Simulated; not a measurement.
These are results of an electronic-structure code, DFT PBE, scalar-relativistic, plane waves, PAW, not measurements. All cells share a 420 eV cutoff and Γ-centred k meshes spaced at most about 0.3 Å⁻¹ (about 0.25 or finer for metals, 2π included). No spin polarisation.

All energies are static (0 K, no zero-point motion).

Question: Which of these relaxed structures of InSbSeS₂ is the lowest in energy?
A.

```xyz
5
Lattice="3.8721 0.0000 0.0000 -1.9360 3.3533 0.0000 0.0000 0.0000 10.1883" Properties=species:S:1:pos:R:3 pbc="T T T"
In    0.0000    2.2356   10.0673
Sb    1.9360    1.1178    6.3518
Se    0.0000    0.0000    4.6727
S     1.9360    1.1178    1.1290
S     0.0000    0.0000    8.3442
```

B.

```xyz
5
Lattice="4.9234 0.0000 0.0000 0.0000 4.9234 0.0000 0.0000 0.0000 5.3477" Properties=species:S:1:pos:R:3 pbc="T T T"
In    2.4617    2.4617    2.6739
Sb    0.0000    0.0000    0.0000
Se    2.4617    2.4617    0.0000
S     2.4617    0.0000    2.6739
S     0.0000    2.4617    2.6739
```

C.

```xyz
5
Lattice="4.8283 0.0000 0.0000 0.0000 4.8283 0.0000 0.0000 0.0000 6.0994" Properties=species:S:1:pos:R:3 pbc="T T T"
In    2.4141    2.4141    3.0497
Sb    2.4141    2.4141    0.0000
Se    0.0000    0.0000    0.0000
S     2.4141    0.0000    3.0497
S     0.0000    2.4141    3.0497
```

D.

```xyz
5
Lattice="4.3060 0.0000 0.0000 0.0000 5.1526 0.0000 0.0000 0.0000 6.3023" Properties=species:S:1:pos:R:3 pbc="T T T"
In    2.1530    2.5763    3.6943
Sb    0.0000    0.0000    1.0380
Se    2.1530    0.0000    2.7420
S     0.0000    2.5763    2.2072
S     2.1530    2.5763    6.0743
```

Answer: A. The next of these, D, lies 163 meV/atom higher. Forms: A P3m1; D Pmm2; B P4/mmm; C P4/mmm. All come from invented guesses.

Weakly bound directions are ill-defined at this level, which has no dispersion term (P3m1, Pmm2), and this can change margins and order among such cells. Spin–orbit coupling, which can matter for Sb, is left out. Cells relaxed within their symmetry can be saddle points. Some structure types and database cells were kept out of the candidates from the start, so a known form may be missing.
